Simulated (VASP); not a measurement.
# Sn: stacking-fault energies

Sn, Fd-3m (no. 227), 8 atoms in the cell. PBE, tilted supercell; PAW potentials Sn_d (PBE set).

Layers: 4; Slip plane: (111); Slip vector: 1/6<112>.

## Input

INCAR.step1:
```
SYSTEM = Sn
ALGO = Normal
EDIFF = 1E-7
EDIFFG = -0.005
ENCUT = 360
IBRION = 2
ISIF = 3
ISMEAR = 1
KPAR = 4
LASPH = .TRUE.
LCHARG = .FALSE.
LREAL = .FALSE.
LWAVE = .FALSE.
NELM = 100
NSW = 30
PREC = Accurate
SIGMA = 0.15
```

INCAR.step2:
```
SYSTEM = Sn
ALGO = Normal
EDIFF = 1E-6
ENCUT = 300
ISMEAR = 1
KPAR = 4
LASPH = .TRUE.
LCHARG = .FALSE.
LREAL = .FALSE.
LWAVE = .FALSE.
NCORE = 2
NELM = 100
PREC = Accurate
SIGMA = 0.15
```

INCAR.step3, as INCAR.step2 but for:
```
+ EDIFFG = -0.02
+ IBRION = 2
+ NSW = 20
```

KPOINTS.step1:
```
k-points
0
Gamma
  9 9 9
```

KPOINTS.step2:
```
Automatic mesh
0
Gamma
  10 11 3
  0 0 0
```

POSCAR.step1:
```
Sn
1.0
    0.0000000000      3.2333428000      3.2333428000
    3.2333428000      0.0000000000      3.2333428000
    3.2333428000      3.2333428000      0.0000000000
Sn
2
Direct
    0.2500000000      0.2500000000      0.2500000000
    0.0000000000      0.0000000000      0.0000000000
```

POSCAR.step2:
```
Sn
1.0
    3.3162924816     -3.3162924816      0.0000000000
    0.0000000000      3.3162924816     -3.3162924816
    9.9488774447      9.9488774447      6.6325849631
Sn
8
Direct
    0.2500000000      0.5000000000      0.0312500000
    0.1875000000      0.3750000000      0.2187500000
    0.5000000000      0.0000000000      0.2812500000
    0.4375000000      0.8750000000      0.4687500000
    0.7500000000      0.5000000000      0.5312500000
    0.6875000000      0.3750000000      0.7187500000
    0.0000000000      0.0000000000      0.7812500000
    0.9375000000      0.8750000000      0.9687500000
```

POSCAR.step3:
```
Sn
1.0
    3.3162924816     -3.3162924816      0.0000000000
    0.0000000000      3.3162924816     -3.3162924816
    9.3961620311     10.2252351515      6.9089426699
Sn
8
Selective dynamics
Direct
    0.2552083330      0.5026041670      0.0312500000  F F T
    0.2239583330      0.3932291670      0.2187500000  F F T
    0.5468750000      0.0234375000      0.2812500000  F F T
    0.5156250000      0.9140625000      0.4687500000  F F T
    0.8385416670      0.5442708330      0.5312500000  F F T
    0.8072916670      0.4348958330      0.7187500000  F F T
    0.1302083330      0.0651041670      0.7812500000  F F T
    0.0989583330      0.9557291670      0.9687500000  F F T
```

POSCAR.step4:
```
Sn
1.0
    3.3162924816     -3.3162924816      0.0000000000
    0.0000000000      3.3162924816     -3.3162924816
    8.8434466175     10.5015928583      7.1853003767
Sn
8
Selective dynamics
Direct
    0.2604166670      0.5052083330      0.0312500000  F F T
    0.2604166670      0.4114583330      0.2187500000  F F T
    0.5937500000      0.0468750000      0.2812500000  F F T
    0.5937500000      0.9531250000      0.4687500000  F F T
    0.9270833330      0.5885416670      0.5312500000  F F T
    0.9270833330      0.4947916670      0.7187500000  F F T
    0.2604166670      0.1302083330      0.7812500000  F F T
    0.2604166670      0.0364583330      0.9687500000  F F T
```

POSCAR.step5:
```
Sn
1.0
    3.3162924816     -3.3162924816      0.0000000000
    0.0000000000      3.3162924816     -3.3162924816
    8.2907312039     10.7779505650      7.4616580835
Sn
8
Selective dynamics
Direct
    0.2656250000      0.5078125000      0.0312500000  F F T
    0.2968750000      0.4296875000      0.2187500000  F F T
    0.6406250000      0.0703125000      0.2812500000  F F T
    0.6718750000      0.9921875000      0.4687500000  F F T
    0.0156250000      0.6328125000      0.5312500000  F F T
    0.0468750000      0.5546875000      0.7187500000  F F T
    0.3906250000      0.1953125000      0.7812500000  F F T
    0.4218750000      0.1171875000      0.9687500000  F F T
```

POSCAR.step6:
```
Sn
1.0
    3.3162924816     -3.3162924816      0.0000000000
    0.0000000000      3.3162924816     -3.3162924816
    7.7380157903     11.0543082718      7.7380157903
Sn
8
Selective dynamics
Direct
    0.2708333330      0.5104166670      0.0312500000  F F T
    0.3333333330      0.4479166670      0.2187500000  F F T
    0.6875000000      0.0937500000      0.2812500000  F F T
    0.7500000000      0.0312500000      0.4687500000  F F T
    0.1041666670      0.6770833330      0.5312500000  F F T
    0.1666666670      0.6145833330      0.7187500000  F F T
    0.5208333330      0.2604166670      0.7812500000  F F T
    0.5833333330      0.1979166670      0.9687500000  F F T
```

Commands (each step's output is kept before the next begins):
```
cat potpaw_PBE.64/Sn_d/POTCAR > POTCAR
cp INCAR.step1 INCAR
cp KPOINTS.step1 KPOINTS
cp POSCAR.step1 POSCAR
mpirun -np 8 vasp_std > vasp.out
rm WAVECAR CHG
cp INCAR.step2 INCAR
cp KPOINTS.step2 KPOINTS
cp POSCAR.step2 POSCAR
mpirun -np 8 vasp_std > vasp.out
rm WAVECAR CHG
cp INCAR.step3 INCAR
cp POSCAR.step3 POSCAR
mpirun -np 8 vasp_std > vasp.out
rm WAVECAR CHG
cp POSCAR.step4 POSCAR
mpirun -np 8 vasp_std > vasp.out
rm WAVECAR CHG
cp POSCAR.step5 POSCAR
mpirun -np 8 vasp_std > vasp.out
rm WAVECAR CHG
cp POSCAR.step6 POSCAR
mpirun -np 8 vasp_std > vasp.out
```

## Result

- Stable fault (mJ/m²): 54
- Highest of the places run (mJ/m²): 1010
- Fault area a cell (Å²): 19.049

Energy along the slip:

| Share of the slip vector | mJ/m² |
|---|---|
| 0.00 | 0 |
| 0.25 | 600 |
| 0.50 | 1010 |
| 0.75 | 656 |
| 1.00 | 54 |

Limits: the atoms relax along the third lattice vector alone, which leans a little with the slip; the slip tilts the cell and so moves its k mesh: in metals the stable fault's energy is sure to about 30 mJ/m² alone, so a small one isn't resolved.

VASP 6.6.1 took 6548 s on 8 cores (Intel Xeon Platinum 8375C @ 2.90GHz (Ice Lake)), a shared host.
